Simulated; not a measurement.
## Structure optimisation: bismuth, diamond

Computed with DFT, BLYP, plane waves (420 eV) with PAW, scalar-relativistic. (PAW data from PBE, frozen cores regenerated.)

k-point mesh 8×8×8, Fermi-Dirac smearing 0.1 eV, no spin polarisation. Cell and atoms relax.

Starting structure:

```yaml
crystal:
  lattice:
    - [0.0, 3.5033007048, 3.5033007048]
    - [3.5033007048, 0.0, 3.5033007048]
    - [3.5033007048, 3.5033007048, 0.0]
  atoms:
    - { symbol: Bi, position: [0.125, 0.125, 0.125] }
    - { symbol: Bi, position: [0.875, 0.875, 0.875] }
hamiltonian:
  xc: blyp
  pseudopotentials:
    kind: paw
    paw:
      Bi: "pseudopotentials/Bi.paw"
basis:
  ecutwfc: 420
  fft_grid_basis: typed
kpoints:
  mp_grid: { grid: [8, 8, 8], shift: [0, 0, 0] }
magnetization:
  spin_polarized: false
scf:
  occupations: { method: fermi_dirac, width: 0.1 }
relax:
  max_steps: 60
  f_tol: 0.01
  cell: {}
```

Q: What cell does the relaxation end in?

A: Fd-3m with a = 7.442 Å; 51.53 Å³ per atom against 43.00 at the start (19.8 %).

Q: How much energy does the relaxation gain?

A: 153.8 meV per atom.

Path of the relaxation (the plane waves are chosen anew near the end, which can shift the energy a little):

```csv
step,E − E(final) (meV/atom),V (Å³/atom),P (GPa),max force (eV/Å)
0,153.79,42.996,6.76,0.000
1,7.32,49.596,1.07,0.000
2,1.61,51.062,0.25,0.000
3,1.30,51.531,0.01,0.000
4,0.00,51.531,0.02,0.000
```

Timing: the BLYP relaxation behind this (2 atoms in its input) needed 7.2 s of wall time on 2 threads of Arm Neoverse V1. The command was `dft run input.yaml --threads 2 --pin off --max-ram 5120MiB --backend cpu --events-out ev --progress --plain --runs-dir out`. The host was shared, so the time is rough. The program was a development build.
